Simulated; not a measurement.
Input file of a DFT run on ThAs with the program:

```yaml
crystal:
  lattice:
    - [2.0537254819, -6.1449387894, 0.0]
    - [2.0537254819, 6.1449387894, 0.0]
    - [0.0, 0.0, 4.5334836941]
  atoms:
    - { symbol: Th, position: [0.8676368587, 0.1323631413, 0.25] }
    - { symbol: Th, position: [0.1323631413, 0.8676368587, 0.75] }
    - { symbol: As, position: [0.6154579919, 0.3845420081, 0.25] }
    - { symbol: As, position: [0.3845420081, 0.6154579919, 0.75] }
basis:
  ecutwfc: 420
  ecutrho_ratio: 4
kpoints:
  mp_grid: { grid: [10, 10, 8] }
hamiltonian:
  xc: pbe
scf:
  occupations: { method: gaussian, width: 0.05 }
output:
  forces: true
  stress: true
  eigenvalues: true
relax:
  f_tol: 0.01
  max_steps: 40
  cell: { stress_tol: 0.1, fix: [volume] }
```

This is a trial structure; measured cells of the compound in the Crystallography Open Database are in space group Fm-3m (rock salt).

**Question.** What will the run give?

**Answer.** Energy lowered by 3.7 meV/atom, pressure -4.5 GPa, gap on the mesh zero (metallic) (PBE, scalar-relativistic).

Output, machine lines left out:

```
Pseudopotentials: kind: paw
Pseudopotential: Th, paw, valence charge 12, recommended cutoff 420 eV (normal), Th.paw
Pseudopotential: As, paw, valence charge 15, recommended cutoff 420 eV (normal), As.paw
Crystal: 4 atoms, lattice volume = 114.425 Å³
Basis set: ecut = 420 eV, 2221 PW (Γ), exchange–correlation on 90×90×64 points (8 copies of the dense FFT grid, shifted against one another)
Bands: 33, of which v1, the nominal top of the filled ones, is band 27 counted from 1 (26 counted from 0)
Symmetry: 8 space group operations
Space group: Cmcm (ITA 63), of the structure as read, at distance tolerance 4.9e-5 Å
k-points: 155 of 800
Initial density: superposition of atomic densities (neutral atoms: chi_scale 0, normalization atom), corrected by the library's trained network
Initial wavefunctions: pseudopotential atomic-orbital guess
Functional: x = pbe(κ = 0.804, μ = 0.21951), c = pbe(β = 0.06672)
```

```
SCF iter   1: F=—  HF=-36184.075469 eV  |F-HF|=—  |Δ(HF+E_count)|=         —  Δρ=3.08e-3  dr2=2.29e-2
SCF iter   2: F=—  HF=-36184.072275 eV  |F-HF|=—  |Δ(HF+E_count)|=   3.19e-3  Δρ=1.83e-3  dr2=9.31e-3
SCF iter   3: F=—  HF=-36184.071465 eV  |F-HF|=—  |Δ(HF+E_count)|=   8.10e-4  Δρ=3.07e-4  dr2=1.89e-4
SCF iter   4: F=—  HF=-36184.071447 eV  |F-HF|=—  |Δ(HF+E_count)|=   1.79e-5  Δρ=7.82e-5  dr2=1.94e-5
SCF iter   5: F=—  HF=-36184.071457 eV  |F-HF|=—  |Δ(HF+E_count)|=   1.00e-5  Δρ=3.95e-5  dr2=2.74e-6
SCF iter   6: F=—  HF=-36184.071455 eV  |F-HF|=—  |Δ(HF+E_count)|=   1.29e-6  Δρ=2.20e-5  dr2=6.53e-7
SCF iter   7: F=-36184.071456 eV  HF=-36184.071456 eV  |F-HF|=5.38e-10  |Δ(HF+E_count)|=   7.30e-8  Δρ=4.16e-6  dr2=2.77e-8
SCF 1 converged in 7 iterations: F = -36184.071456 eV  dr2 = 2.77e-8
relax step   1: F+E_penalty+E_count = -36184.07145553 eV  Δ(F+E_penalty+E_count) = +0.000e0 eV  max|allowed force component| = 8.164e-2 eV/Å  Δτ_max = 0.0000 Å  P = -6.077 GPa  Ω = 114.425 Å³  fix = [volume]  reactions: volume -6.077 GPa  (7 SCF iters, dr2 threshold 1.00e-7 eV, accepted)
SCF iter   1: F=—  HF=-36184.085564 eV  |F-HF|=—  |Δ(HF+E_count)|=         —  Δρ=2.35e-3  dr2=2.54e-2
...
SCF 2 converged in 6 iterations: F = -36184.080146 eV  dr2 = 1.94e-7
SCF 3 converged in 6 iterations: F = -36184.085081 eV  dr2 = 3.78e-7
SCF 4 converged in 6 iterations: F = -36184.086143 eV  dr2 = 2.62e-8
SCF 5 converged in 6 iterations: F = -36184.086321 eV  dr2 = 4.16e-9
...
SCF iter   2: F=—  HF=-36184.086342 eV  |F-HF|=—  |Δ(HF+E_count)|=   5.97e-6  Δρ=9.47e-6  dr2=9.04e-9
SCF iter   3: F=—  HF=-36184.086342 eV  |F-HF|=—  |Δ(HF+E_count)|=   3.15e-7  Δρ=5.48e-7  dr2=2.78e-10
SCF iter   4: F=-36184.086342 eV  HF=-36184.086342 eV  |F-HF|=1.46e-11  |Δ(HF+E_count)|=  1.31e-10  Δρ=2.16e-7  dr2=8.16e-11
SCF 6 converged in 4 iterations: F = -36184.086342 eV  dr2 = 8.16e-11
```

```
SCF converged after 4 iterations
Free energy (F): -36184.086342 eV
E sigma→0 (E₀):  -36184.084223 eV
Entropy (-TS):   -0.004239 eV (-1.060 meV/atom)
Fermi energy:    12.792122 eV
--- Forces (eV/Å), atoms counted from 1 ---
  atom   1  Th     0.00000000    -0.00122759     0.00000000
  atom   2  Th     0.00000000     0.00122759     0.00000000
  atom   3  As     0.00000000     0.00706772     0.00000000
  atom   4  As     0.00000000    -0.00706772     0.00000000
--- Stress (GPa, compression-positive) ---
       -4.520378       0.000000       0.000000
        0.000000      -4.486637       0.000000
        0.000000       0.000000      -4.534767
  P = ⅓ Tr σ = -4.5139 GPa (-45.139 kbar)
--- Band table (eV; the first three rows and the last of 155) ---
  k-point 0: bands = ["-27.2676", "-27.2314", "-22.3406", "-22.3386", "-22.3220", "-22.3217", "-22.3156", "-22.3132", "-22.2996", "-22.2994", "-22.2829", "-22.2829", "-5.5044", "-5.2294", "-5.0199", "-4.9829", "-4.9412", "-4.9369", "1.4504", "2.2491", "9.9809", "11.0818", "11.0956", "11.1706", "11.4806", "11.5542", "11.8588", "12.1303", "12.6071", "13.3686", "14.0405", "14.2405", "14.2803"]
  k-point 1: bands = ["-27.2654", "-27.2320", "-22.3406", "-22.3389", "-22.3219", "-22.3217", "-22.3155", "-22.3133", "-22.2997", "-22.2995", "-22.2829", "-22.2829", "-5.4822", "-5.2763", "-5.0488", "-5.0101", "-4.9517", "-4.9373", "1.6153", "2.3697", "9.9981", "10.3166", "10.8569", "10.9352", "11.2660", "11.3271", "11.7669", "12.3224", "13.0159", "13.6070", "14.1270", "14.2178", "14.2483"]
  k-point 2: bands = ["-27.2594", "-27.2338", "-22.3408", "-22.3394", "-22.3219", "-22.3217", "-22.3152", "-22.3135", "-22.2999", "-22.2998", "-22.2828", "-22.2827", "-5.4241", "-5.3793", "-5.1980", "-5.0004", "-4.9851", "-4.9290", "2.0401", "2.6580", "9.4051", "9.8432", "10.0370", "10.4819", "10.7078", "10.8366", "12.3561", "12.6606", "13.5388", "13.9412", "14.1679", "14.1974", "14.2110"]
  k-point 154: bands = ["-27.2436", "-27.2436", "-22.3407", "-22.3407", "-22.3218", "-22.3218", "-22.3144", "-22.3144", "-22.3002", "-22.3002", "-22.2826", "-22.2826", "-5.6578", "-5.6578", "-4.9876", "-4.9876", "-4.9340", "-4.9340", "3.0672", "3.0672", "7.8808", "7.8808", "10.0939", "10.0939", "10.1702", "10.1702", "13.6086", "13.6086", "13.9172", "13.9172", "13.9654", "13.9654", "14.4857"]
--- Relaxed structure (5 steps of the walk, 5 accepted, 1 SCFs on fresh bases) ---
  F+E_penalty+E_count = -36184.08634230 eV   max|allowed force component| = 7.068e-3 eV/Å   (the final SCF, on the basis selected at the relaxed cell)
  cell:  # Å, volume = 114.4253 Å³
    - [2.06326, -6.27326, 0.00000]
    - [2.06326, 6.27326, 0.00000]
    - [0.00000, 0.00000, 4.42023]
  atoms:
    - { symbol: Th, position: [0.86375, 0.13625, 0.25000] }
    - { symbol: Th, position: [0.13625, 0.86375, 0.75] }
    - { symbol: As, position: [0.61880, 0.38120, 0.25000] }
    - { symbol: As, position: [0.38120, 0.61880, 0.75] }
```

For elements this heavy, spin–orbit coupling would shift levels and gaps; it isn't included here.

Wall times with 4 atoms in the input: PBE single point, 73 s; PBE fixed-volume relaxation, 1.9 min. They ran on 2 threads (processor not recorded). Each time covers all that its run computed. The program was a development build.
